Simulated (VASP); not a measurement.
## Li$_{2}$S in VASP 6.6.1, single-point calculation

INCAR

```
LASPH = .FALSE.
ISYM = -1
PREC = Accurate
IBRION = -1
NELM = 80
ENCUT = 520
LCHARG = .FALSE.
NSW = 0
AMIX = 0.2
LWAVE = .FALSE.
EDIFF = 1E-7
LREAL = .FALSE.
BMIX = 0.0001
METAGGA = R2SCAN
ISMEAR = 0
ISIF = 2
NBANDS = 13
ALGO = Normal
SIGMA = 0.01
```

KPOINTS

```
KPOINTS created by Atomic Simulation Environment
0
Gamma
4 4 4
0 0 0
```

POSCAR

```
S  Li
 1.0000000000000000
     0.0000000000000000    2.7030295057000000    2.7030295057000000
     2.7030295057000000    0.0000000000000000    2.7030295057000000
     2.7030295057000000    2.7030295057000000    0.0000000000000000
 S   Li
   1   2
Cartesian
  0.0000000000000000  0.0000000000000000  0.0000000000000000
  1.3515147528500000  1.3515147528500000  1.3515147528500000
  4.0545442585500000  4.0545442585500000  4.0545442585500000
```

The recommended PBE PAW datasets give the neutral cell 12 valence electrons.

Command

```
mpirun -np 1 vasp_std
```

Question: Predict the outcome of this run.

Answer: It converged. Results: gap between bands v and c on the k mesh 3.72 eV; least direct gap on the k mesh 5.50 eV; pressure 8.3 GPa. Band v is the last that the valence electrons fill when counted band by band, and c is the next.

OSZICAR

```
N       E                     dE             d eps       ncg     rms          rms(c)
DAV:   1     0.428572000303E+02    0.42857E+02   -0.55202E+03  1664   0.943E+02
DAV:   2    -0.114418152568E+02   -0.54299E+02   -0.51665E+02  2105   0.206E+02
DAV:   3    -0.191579151539E+02   -0.77161E+01   -0.76525E+01  3261   0.509E+01
DAV:   4    -0.192874039477E+02   -0.12949E+00   -0.12946E+00  2209   0.982E+00
DAV:   5    -0.192893024346E+02   -0.18985E-02   -0.18984E-02  2641   0.928E-01    0.450E+00
DAV:   6    -0.172439409529E+02    0.20454E+01   -0.49559E-01  2503   0.547E+00    0.497E+00
DAV:   7    -0.172024695431E+02    0.41471E-01   -0.40665E-01  1878   0.309E+00    0.353E+00
DAV:   8    -0.172141059758E+02   -0.11636E-01   -0.30853E-02  2423   0.108E+00    0.248E+00
DAV:   9    -0.172160466868E+02   -0.19407E-02   -0.18420E-02  1674   0.116E+00    0.809E-01
DAV:  10    -0.172163244636E+02   -0.27778E-03   -0.26050E-03  2524   0.349E-01    0.360E-01
DAV:  11    -0.172165778390E+02   -0.25338E-03   -0.62865E-05  2164   0.760E-02    0.427E-01
DAV:  12    -0.172149608233E+02    0.16170E-02   -0.28445E-04  1694   0.161E-01    0.366E-02
DAV:  13    -0.172150143906E+02   -0.53567E-04   -0.12332E-05  2331   0.314E-02    0.286E-02
DAV:  14    -0.172150310468E+02   -0.16656E-04   -0.80425E-07  2387   0.639E-03    0.267E-02
DAV:  15    -0.172151229293E+02   -0.91882E-04   -0.19156E-06  2711   0.757E-03    0.475E-03
DAV:  16    -0.172151409530E+02   -0.18024E-04   -0.33012E-07  2335   0.397E-03    0.110E-03
DAV:  17    -0.172151400864E+02    0.86659E-06   -0.32024E-08  1063   0.114E-03    0.109E-03
DAV:  18    -0.172151331788E+02    0.69076E-05   -0.56765E-09   962   0.514E-04    0.433E-04
DAV:  19    -0.172151315227E+02    0.16561E-05   -0.14420E-09   977   0.243E-04    0.912E-05
DAV:  20    -0.172151313788E+02    0.14394E-06   -0.43252E-10   962   0.139E-04    0.674E-05
DAV:  21    -0.172151311377E+02    0.24111E-06   -0.19901E-10   967   0.850E-05    0.256E-05
DAV:  22    -0.172151310452E+02    0.92467E-07   -0.87756E-11   972   0.521E-05
   1 F= -.17215131E+02 E0= -.17215131E+02  d E =-.353756E-40
```

On sound settings r²SCAN gives a gap of 3.73 eV on its mesh and a pressure of 8.2 GPa for the intended cell.

Timing: the VASP run behind this (3 atoms in its input) took 2 min of wall time on one MPI rank of Intel Xeon Platinum 8488C. The host was shared with other jobs, which can slow a run.
